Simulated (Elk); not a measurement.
# Core levels through a slab: Ba (100), 4 layers

The slab, cut from the bcc crystal, was relaxed on PAW files and then solved with all electrons (bulk row: 7×7×7 mesh):

```xyz
4
Lattice="5.0250 0.0000 0.0000 0.0000 5.0250 0.0000 0.0000 0.0000 24.5375" Properties=species:S:1:pos:R:3 pbc="T T T"
Ba    1.2562    1.2562    8.4931
Ba    3.7687    3.7687   11.1173
Ba    1.2562    1.2562   13.4202
Ba    3.7687    3.7687   16.0444
```

Computed with Elk 11.2.3 (with local patches); functional PBE, scalar-relativistic. Settings: a Γ-centred 7×7×1 k mesh, Fermi–Dirac smearing of 0.05 eV, R·Kmax = 7, lmax = 8, sphere radii Ba 2.79 bohr, no spin polarisation. Methods: all-electron APW+lo with Dirac cores.

Spin–orbit coupling is left out of the bands (the Dirac cores keep it), which matters for the heavy atoms. The cell is 1×1, so reconstructions are forbidden, and in slabs of four or five layers the relaxations can be far larger than at a real surface. Elk's basis wasn't converged run by run.

Kohn–Sham Ba 3d5/2 levels count as depth below the Fermi level.

```csv
atom,height (Å),level (eV),sphere charge (e)
Ba1,0.00,753.72,53.567
Ba2,2.62,752.86,53.621
bulk,–,752.91,53.611
```

(1) What work function follows from the Coulomb potential in the vacuum?

(2) With a whole 3d5/2 hole on the outer or on the middle atom of every cell, what is the shift of the outer atom?

Results:

(1) 2.32 eV.

(2) +0.58 eV (total-energy difference; 775.32 against 774.73 eV), where the ground-state levels alone give +0.87 eV. The difference, -0.28 eV, is the final state's part, for a whole layer of holes. The hole is shared by both spins, which puts the absolute values above those of a spin-polarised hole, and the one-sided hole has no dipole correction.

Timing: 4 timed runs behind this (inputs of 2 to 4 atoms) needed 8.6 s to 10 min of wall time each, on 2 threads of Arm Neoverse V1. Launch command: `OMP_NUM_THREADS=2 elk`. The hosts were shared with other jobs.
